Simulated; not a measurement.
# Ag-Os-Os-Ag stack of (111) layers: electron–phonon coupling and resistivity, part 3 of 4

Wanted: the electron–phonon coupling λ, α²F(ω) and the phonon-limited resistivity of Ag-Os-Os-Ag stack of (111) layers, on meshes from cheap to dear.

DFT PBE, scalar-relativistic, plane waves, PAW; PAW set soft_1.

So far. Step 5 (Phonons by linear response: q 2×2×1, k 6×6×1): Among the solved wavevectors the lowest mode, translations apart, is -79 cm⁻¹, imaginary. Step 6 (Phonons: q 3×3×1, k 9×9×1): Among the solved wavevectors the lowest mode, translations apart, is 35.4 cm⁻¹, so these are real on this k mesh. This mesh lacks the wavevector at which the coarser one was unstable.

## Step 7: Electron–phonon run: q 3×3×1, k 9×9×1, scattering 18×18×1

Phonons, couplings and the Boltzmann equation in one run.

File input.yaml:

```yaml
crystal:
  lattice:
    - [2.7716215145, 0.0, 0.0]
    - [-1.3858107572, 2.4002946412, 0.0]
    - [0.0, 0.0, 37.0736010072]
  atoms:
    - { symbol: Ag, position: [0.0, 0.0, 0.1433783568] }
    - { symbol: Os, position: [0.3333333333, 0.6666666667, 0.2106618136] }
    - { symbol: Os, position: [0.6666666667, 0.3333333333, 0.2650621388] }
    - { symbol: Ag, position: [0.0, 0.0, 0.3323455956] }
  periodic: [true, true, false]
kpoints:
  mp_grid: { grid: [9, 9, 1] }
hamiltonian:
  xc: pbe
  pseudopotentials: { kind: paw, paw: { folder: soft_1 } }
scf:
  occupations: { method: methfessel_paxton, width: 0.2 }
output:
  eigenvalues: true
phonons:
  method: dfpt
  qmesh: [3, 3, 1]
  temperatures: { t_max: 1000, t_step: 50 }
  qpath:
    path:
      - [0.0, 0.0, 0.0]
      - [0.5, 0.0, 0.0]
      - [0.33333333, 0.33333333, 0.0]
      - [0.0, 0.0, 0.0]
    npoints: 10
  electrical_resistivity:
    mesh: [18, 18, 1]
    temperatures: [20.0, 50.0, 77.0, 100.0, 150.0, 200.0, 300.0, 400.0, 600.0, 800.0]
  superconductivity: { mesh: [18, 18, 1] }
```

Run with:

```console
> dft run input.yaml --threads 4 --pin off --max-ram 12288MiB --backend cpu --events-out ev --progress --plain --runs-dir out
```

Numbers of over 12 decimals in the logs are rounded to 6 here.

What it wrote:

```text
[...]
Crystal: 4 atoms, lattice volume = 246.640 Å³
Basis set: ecut = 420 eV, 4851 PW (Γ), exchange–correlation on 40×40×500 points (8 copies of the dense FFT grid, shifted against one another)
Bands: 42, of which v1, the nominal top of the filled ones, is band 35 counted from 1 (34 counted from 0)
Symmetry: 12 space group operations
k-points: 12 of 81 (irreducible under 6 space group operations, time reversal used)
[...]
SCF iter   1: F=—  HF=-37953.444814 eV  |F-HF|=—  |Δ(HF+E_count)|=         —  Δρ=4.41e-2  dr2=2.86e1  ethr=3.10e-3  ⟨swp⟩=16.1  Hψ=3917  notcnv=0
[...]
SCF iter  14: F=-37951.144759 eV  HF=-37951.144759 eV  |F-HF|=5.09e-11  |Δ(HF+E_count)|=  2.33e-10  S|Δr|=    0.00e0  Δρ=4.95e-8  dr2=4.20e-12  ethr=1.00e-12  ⟨swp⟩=21.5  Hψ=5053  notcnv=0
SCF 1 converged in 14 iterations: F = -37951.144759 eV  dr2 = 4.20e-12
[...]
k-points: 12 of 81
SCF iter   1: F=—  HF=-37953.444814 eV  |F-HF|=—  |Δ(HF+E_count)|=         —  Δρ=4.41e-2  dr2=2.86e1  ethr=3.10e-3  ⟨swp⟩=16.1  Hψ=3917  notcnv=0
[...]
SCF iter  14: F=-37951.144759 eV  HF=-37951.144759 eV  |F-HF|=3.86e-10  |Δ(HF+E_count)|=  2.33e-10  S|Δr|=    0.00e0  Δρ=4.95e-8  dr2=4.19e-12  ethr=1.00e-12  ⟨swp⟩=3.6  Hψ=2362  notcnv=0
SCF 2 converged in 14 iterations: F = -37951.144759 eV  dr2 = 4.19e-12
[...]
SCF converged after 14 iterations
[...]
Free energy (F): -37951.144759 eV
[...]
Internal energy: -37951.143687 eV  (E = F + TS)
E sigma→0 (E₀):  -37951.144491 eV
Entropy (-TS):   -0.001071 eV (-0.268 meV/atom)
Fermi energy:    -4.625034 eV
[...]
--- Band table (eV; the first three rows and the last of 12) ---
  k-point 0: bands = [... 31 lower, -7.4754, -7.2169, -7.2169, -6.7402, -5.5828, -4.7992, -4.7992, -4.4632, ... 3 higher]
  k-point 1: bands = [... 31 lower, -7.4006, -7.2122, -6.9558, -6.8065, -5.4910, -4.8661, -4.8645, -4.3703, ... 3 higher]
  k-point 2: bands = [... 31 lower, -7.5033, -6.8462, -6.7529, -5.9718, -5.8748, -4.5820, -4.2718, -3.1248, ... 3 higher]
  k-point 11: bands = [... 31 lower, -6.9888, -6.5478, -4.3795, -3.6299, -3.6299, 0.3137, 0.3137, 1.1499, ... 3 higher]
[...]
ASR residual: 5.330e-5 → 0.000e0 eV/Å²; symmetrization residual: 2.810e-7 eV/Å²
[...]
ASR residual per site (eV/Å²): 5.33e-5 2.46e-5 2.45e-5 5.32e-5
[...]
--- Phonons (arbitrary-q DFPT): 3 irreducible q on the 3×3×1 mesh ---
[...]
interpolated dispersion: 31 rows × 12 modes
[...]
--- Electrical resistivity: potentials and phonons of a 3×3×1 supercell ---
  scattering by harmonic phonons alone, with no dipole-dipole term; scattering by other electrons, impurities, surfaces and spin disorder is left out, and so is spin–orbit coupling
  the resistivity is that of a variational response, whose dependence on the energy is improved iteratively
  tensors lie in the sheet's plane, the Hall coefficient along its normal; that, the resistivity and the plasma energy are of the whole cell, vacuum included; the cell is 37.074 Å high
  at the Fermi level of each mesh (of a tensor half of its trace):
           mesh   spin    states/(eV spin)  plasma energy (eV)         λ      λ_tr    ħω_log (meV)
        18×18×1                     1.4785              3.8554    0.4954    0.6130          14.262
          9×9×1                     1.2782              3.9153    0.4712    0.5404          14.502
  resistivity on the deck's mesh, µΩ·cm:
     T (K)       trace/2  mesh converged            xx            yy            zz    lowest order   relaxation time
     20.00     6.5533e-2              no     6.5533e-2     6.5533e-2      0.0000e0       1.2776e-1         8.1821e-2
     50.00      2.3358e0              no      2.3358e0      2.3358e0      0.0000e0        3.4393e0          2.3193e0
     77.00      6.6183e0              no      6.6183e0      6.6183e0      0.0000e0        8.4472e0          6.2454e0
    100.00      1.0628e1              no      1.0628e1      1.0628e1      0.0000e0        1.2935e1          9.8982e0
    150.00      1.9203e1              no      1.9203e1      1.9203e1      0.0000e0        2.2590e1          1.7759e1
    200.00      2.7532e1              no      2.7532e1      2.7532e1      0.0000e0        3.2063e1          2.5436e1
    300.00      4.3682e1              no      4.3682e1      4.3682e1      0.0000e0        5.0681e1          4.0359e1
    400.00      5.9129e1              no      5.9129e1      5.9129e1      0.0000e0        6.8895e1          5.4647e1
    600.00      8.8134e1              no      8.8134e1      8.8134e1      0.0000e0        1.0399e2          8.1491e1
    800.00      1.1579e2              no      1.1579e2      1.1579e2      0.0000e0        1.3786e2          1.0709e2
  sheet resistance at 20 K: 0.1768 Ω
  mean free path at 20 K (of a tensor half of its trace): 4100 nm by what each carries, 3220 by the Fermi surface alone
  Hall coefficient in a weak field at 20 K (along the normal): -3.271e-10 m³/C (as a tensor it moves by 28.8 % between the two finest meshes); by each state's relaxation time: (none: it, or that of a finer mesh, parts from a neighbouring mesh's by over half of the finer one's); by a constant relaxation time: -1.533e-10 m³/C
  sheet resistance at 50 K: 6.300 Ω
[...]
sheet resistance at 77 K: 17.85 Ω
[...]
sheet resistance at 100 K: 28.67 Ω
[...]
sheet resistance at 150 K: 51.80 Ω
[...]
sheet resistance at 200 K: 74.26 Ω
[...]
sheet resistance at 300 K: 117.8 Ω
[...]
sheet resistance at 400 K: 159.5 Ω
[...]
sheet resistance at 600 K: 237.7 Ω
[...]
sheet resistance at 800 K: 312.3 Ω
[...]
the resistivity times a path that all electrons share, by the Fermi surface of the deck's mesh alone (half of the trace): 2.110e-15 Ω·m²
  not converged in the mesh (λ; λ_tr; the resistivity at 20 K by 19.65 %; the resistivity at 50 K by 19.63 %; the resistivity at 77 K by 19.17 %; the resistivity at 100 K by 19.21 %; the resistivity at 150 K by 19.94 %; the resistivity at 200 K by 20.80 %; the resistivity at 300 K by 21.66 %; the resistivity at 400 K by 21.39 %; the resistivity at 600 K by 19.14 %; the resistivity at 800 K by 16.49 %): between neighb [...]
  vibrations of 9 cells: unjudged by the run; compare a larger repeat
  the changes of the potential over all sites missed a rigid shift's by 0.27 % (the site terms' by 0.01 %)
  at the force constants' own smearing the fine mesh and the k-points of their solves give squared frequencies that differ by 38.3 % of the larger at the most, at (0.3333, 0.3333, 0)
--- Superconductivity: potentials and phonons of a 3×3×1 supercell ---
           mesh         λ    ħω_log (meV)  μ* declared at (meV)
        18×18×1    0.4954          14.262               15.917
          9×9×1    0.4712          14.502               16.022
  λ by the species' shares of the modes' patterns: Ag 0.1584, Os 0.3370
  with the Fermi level up to 28.2 meV (the hardest mode) off, states and modes as they are: density of states 1.4251 to 1.5694 /eV of one spin and cell, λ 0.4877 to 0.5792
  transition temperature on the deck's mesh (K), isotropic and anisotropic, restricted to the Fermi surface (FSR) and over the full bandwidth (FBW), and the last with the density of states resolved in a narrower window:
        μ*   McMillan   Allen–Dynes      iso. FSR      iso. FBW    aniso. FSR    aniso. FBW  narrow window
      0.08      2.579         2.638         2.471         2.457         3.713         3.728          3.726
      0.10      1.939         1.980         1.807         1.798         3.029         3.038          3.036
      0.12      1.395         1.422         1.265         1.262         2.447         2.454          2.451
      0.13      1.160         1.181         1.038         1.038         2.192         2.199          2.196
      0.14      0.950         0.967         0.839         0.842         1.960         1.967          1.964
      0.16      0.603         0.613         0.521         0.529         1.561         1.569          1.565
      0.20      0.179         0.182         0.152         0.162         0.985         0.997          0.991
  isotope coefficients −∂ln Tc/∂ln M under μ* = 0.13, the force constants as they are, of the isotropic transitions restricted to the Fermi surface and over the full bandwidth: Ag 0.068 and 0.068, Os 0.258 and 0.255
  gaps at the Fermi level over the full bandwidth under μ* = 0.1, 0.760 K: 0.109 to 0.711 meV
[...]
not converged in the mesh (λ, the transition temperature): between neighbouring meshes, the two finest first, λ moves by 4.88 % and the anisotropic transition temperature over the full bandwidth at μ* = 0.13 by 5.69 %; converged means that the two finest part by at most 2.00 % and 5.00 %
  vibrations of 9 cells: unjudged by the run; compare a larger repeat
[...]
```

Wall time 9.5 min (4 threads of Arm Neoverse V1, shared host); peak memory 3.4 GiB.

This step gave:

```
cell height                          : 37.07 Å
sheet resistance 300K                : 117.8 Ω/square, mean in the plane
resistivity at 300 K                 : 43.68 μΩ cm, mean of the axes, of the whole cell with its vacuum
coupling constant λ                  : 0.4954
density of states at the Fermi level : 1.478 states/eV a spin and cell
log mean phonon energy ħω_log        : 14.26 meV
transport coupling constant λ_tr     : 0.613, 0.613, 0 (xx, yy, zz)
Drude plasma energy                  : 3.855, 3.855, 0 eV (xx, yy, zz), of the whole cell with its vacuum
second-moment phonon energy ħω₂      : 15.92 meV
```

Some points of the scattering mesh along the symmetry lines, up to three branches each (those of largest λ), at most 39 rows; the frequencies are those of the scattering step, which can differ from the solved and plainly interpolated ones; single rows converge slowly. Mode couplings:

```csv
q1,q2,q3,branch,ħω (meV),λ_q,half width (meV)
0.3333,0,0,3,10.73,0.0833,0.0446
0.3333,0,0,6,12.72,0.0748,0.0562
0.3333,0,0,7,17.53,0.0871,0.124
0.3889,0.2222,0,3,15.17,0.0956,0.102
0.3889,0.2222,0,4,15.25,0.116,0.126
0.3889,0.2222,0,6,16.76,0.0717,0.0935
0.2778,0.2778,0,3,13.97,0.153,0.139
0.2778,0.2778,0,4,16.8,0.179,0.235
0.2778,0.2778,0,12,23.53,0.0671,0.172
0.1111,0.1111,0,1,5.74,0.0488,0.00745
0.1111,0.1111,0,5,10.42,0.0558,0.0281
0.1111,0.1111,0,11,19.86,0.056,0.102
```

The run reports squared frequencies that differ by up to 38 % between the solve mesh and the fine mesh. By its own test the run is not converged in the mesh. λ = 0.495 and 118 Ω per square at 300 K. The run's own test puts 22 % between its two finest meshes on the component of the resistivity at 300 K that moves most, so it is not converged. A coarser mesh gave an imaginary mode at a wavevector that this mesh lacks.

## Step 8: Coupling and resistivity: scattering mesh 24×24×1

The next rung changes the scattering mesh, which samples the Fermi surface.

Changes to input.yaml since step 7:

```diff
@@ -32,4 +32,4 @@
   electrical_resistivity:
-    mesh: [18, 18, 1]
+    mesh: [24, 24, 1]
     temperatures: [20.0, 50.0, 77.0, 100.0, 150.0, 200.0, 300.0, 400.0, 600.0, 800.0]
-  superconductivity: { mesh: [18, 18, 1] }
+  superconductivity: { mesh: [24, 24, 1] }
```

What it wrote:

```text
[...]
Crystal: 4 atoms, lattice volume = 246.640 Å³
Basis set: ecut = 420 eV, 4851 PW (Γ), exchange–correlation on 40×40×500 points (8 copies of the dense FFT grid, shifted against one another)
Bands: 42, of which v1, the nominal top of the filled ones, is band 35 counted from 1 (34 counted from 0)
Symmetry: 12 space group operations
[...]
0.14      0.697         0.708         0.612         0.625         1.653         1.671          1.663
      0.16      0.415         0.421         0.357         0.372         1.308         1.319          1.311
      0.20      0.101         0.102    none_found    none_found         0.822         0.827          0.820
  none_found: no transition down to 0.1 K
[...]
vibrations of 9 cells: unjudged by the run; compare a larger repeat
[...]
[key lines of the parts left out:]
SCF converged after 14 iterations
Free energy (F): -37951.144759 eV
Fermi energy:    -4.625034 eV
```

Wall time 10 min (4 threads); peak memory 3.4 GiB; 38 min of CPU time.

Numbers from this step:

| Item | Value |
| --- | --- |
| sheet resistance 300K | 113.1 Ω/square, mean in the plane |
| resistivity at 300 K | 41.92 μΩ cm, mean of the axes, of the whole cell with its vacuum |
| coupling constant λ | 0.4701 |
| density of states at the Fermi level | 1.437 states/eV a spin and cell |
| log mean phonon energy ħω_log | 14.21 meV |
| transport coupling constant λ_tr | 0.5762, 0.5762, 0 (xx, yy, zz) |
| Drude plasma energy | 3.827, 3.827, 0 eV (xx, yy, zz), of the whole cell with its vacuum |
| second-moment phonon energy ħω₂ | 15.88 meV |

Of the whole cell with its vacuum, so only the sheet resistance is a property of the layer; the means are those of the plane. Resistivity, by row:

```csv
T (K),ρ_xx (μΩ cm),ρ_yy,ρ_zz,"ρ by Ziman's lowest order, mean","ρ by relaxation times, mean",within 2 % of the coarser mesh
20,0.06498,0.06498,-,0.1246,0.08141,no
50,2.312,2.312,-,3.347,2.291,no
77,6.493,6.493,-,8.2,6.139,no
100,10.36,10.36,-,12.52,9.688,no
150,18.56,18.56,-,21.75,17.25,no
200,26.47,26.47,-,30.8,24.58,no
300,41.92,41.92,-,48.76,38.93,no
400,56.94,56.94,-,66.54,52.87,no
600,85.68,85.68,-,101.1,79.5,no
800,113.5,113.5,-,134.8,105.2,no
```

The run reports squared frequencies that differ by up to 38 % between the solve mesh and the fine mesh. By its own test the run is not converged in the mesh. λ = 0.470 and 113 Ω per square at 300 K, against 0.495 and 118 in the run with q 3×3×1, k 9×9×1, scattering 18×18×1 (-5.1 % and -4.0 %). The run's own test puts 12 % between its two finest meshes on the component of the resistivity at 300 K that moves most, more than that change. By the run's own test λ moves by 9 % between its two finest scattering meshes. A coarser mesh gave an imaginary mode at a wavevector that this mesh lacks.

(Continued in part 4 of 4.)

[Logs are printed without paths, hosts, clocks, repeated set-up lines and the standing remarks that a program may print on its own settings, such as how far it seeks lower states.]

[Hosts, paths, dates, database ids (printed as entryN), source tags and the programs' standing remarks are cut or masked in the printed files.]
